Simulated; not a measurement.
Calculated with an electronic-structure code: YGa2, settings compared

Launch command:

```bash
dft run input.yaml --threads 1 --pin off --max-ram 2560MiB --backend cpu --events-out ev --progress --plain --runs-dir out
```

Input:

```yaml
crystal:
  lattice:
    - [3.963233, 0.0, 0.0]
    - [-1.981616, 3.432263, 0.0]
    - [0.0, 0.0, 4.261762]
  atoms:
    - { symbol: Ga, position: [0.3333, 0.6667, 0.5] }
    - { symbol: Ga, position: [0.6666, 0.3333, 0.5] }
    - { symbol: "Y", position: [0.0, 0.0, 0.0] }
  symmetry: { tolerance: 0.0003 }
kpoints:
  mp_grid: { grid: [5, 5, 4], shift: [0, 0, 0] }
magnetization:
  spin_polarized: false
scf:
  occupations: { method: fermi_dirac }
hamiltonian:
  pseudopotentials: { kind: paw }
  xc: pbe
basis:
  ecutwfc: 420
output:
  forces: true
  stress: true
  eigenvalues: true
```

Origin of the cell: a known structure type with other elements, at an estimated volume, so it need not be a known compound.

The smearing width isn't typed, so it takes its default of 0.1 eV.

Output of this run (shortened):

```
SCF iter   1: F=—  HF=-11416.376854 eV  Δρ=2.26e-3  dr2=9.19e-3
SCF iter   2: F=—  HF=-11416.374114 eV  Δρ=1.13e-3  dr2=1.56e-3
SCF iter   3: F=—  HF=-11416.373691 eV  Δρ=3.92e-4  dr2=1.16e-4
SCF iter   4: F=—  HF=-11416.373620 eV  Δρ=1.30e-4  dr2=1.32e-5
SCF iter   5: F=—  HF=-11416.373612 eV  Δρ=3.93e-5  dr2=1.19e-6
SCF iter   6: F=-11416.373612 eV  HF=-11416.373612 eV  Δρ=5.18e-6  dr2=1.44e-8
SCF 1 converged in 6 iterations: F = -11416.373612 eV  dr2 = 1.44e-8
SCF converged after 6 iterations
Free energy (F): -11416.373612 eV
Harris-Foulkes:  -11416.373612 eV  (|F-HF|=3.55e-9)
Internal energy: -11416.353126 eV  (E = F + TS)
E sigma→0 (E₀):  -11416.363369 eV
Entropy (-TS):   -0.020487 eV (-6.829 meV/atom)
Fermi energy:    11.731279 eV
--- Per-component energies (eV) ---
  E_band       = -109.790191
  E_kinetic    = 543.061266
  E_local      = -4379.305101  (includes V_loc(G=0)·N_el)
  E_nonlocal   = 892.893896
  E_hartree    = 2008.987786
  E_xc         = -316.731551
  E_vxc        = -321.973144  (∫ρ·V_xc dr)
  E_paw        = -6795.453360  (= ΣΔE_a)
  E_vpaw       = -862.446201  (= ΣTr[D̂ρ^β])
  E_aug_tail   = -0.000206  (compensation charges beyond the density's cutoff)
  E_ewald      = -3369.805856
  E_smearing   = -0.020487  (= −TS)
  Σ components = -11416.373612   (vs F -11416.373612, Δ=0.00e0)
--- Forces (eV/Å), atoms counted from 1 ---
  atom   1  Ga    -0.000000    -0.000000    -0.000000
  atom   2  Ga     0.000000     0.000000     0.000000
  atom   3  Y     -0.000000     0.000000    -0.000000
  max |Σ_I F_I| component: 0.0 eV/Å
--- Stress (GPa, compression-positive) ---
       16.593726       0.000000       0.000000
        0.000000      16.593726       0.000000
        0.000000       0.000000       0.195332
  P = ⅓ Tr σ = 11.1276 GPa (111.276 kbar)
```

The same input was run again with these changes:

1. `crystal.symmetry` { tolerance: 0.0003 } → { detect: false }
2. `scf.n_extra_bands` default → 8
3. `kpoints.mp_grid.grid` [5, 5, 4] → [2, 2, 2]; `hamiltonian.xc` pbe → pbesol
4. `scf.occupations` { method: fermi_dirac } → { method: fixed }; `scf.max_iter` default → 60

```csv
run,end,SCF iterations,P (GPa),max force component (eV/Å),moment (μB),ΔE(σ→0) (meV/atom)
base,converged,6,11.13,0.000,–,0
1,converged,6,11.13,0.003,–,0.00
2,converged,6,11.13,0.000,–,0.00
3,converged,7,5.38,0.000,–,–
4,input refused,0,–,–,–,–
```

Energies are compared only where functional, datasets, charge and starting cell are the same.

Not properties of the system: run 3 (too coarse or loose: `kpoints.mp_grid.grid` = [2, 2, 2]).

Caveats of the base run: no moments, though an odd count or open d shells may carry them; the k mesh is coarse if the cell is a metal.

Time of the base run: 1.4 s of wall time on 1 CPU thread(s) of a shared host, from the program's own first density.
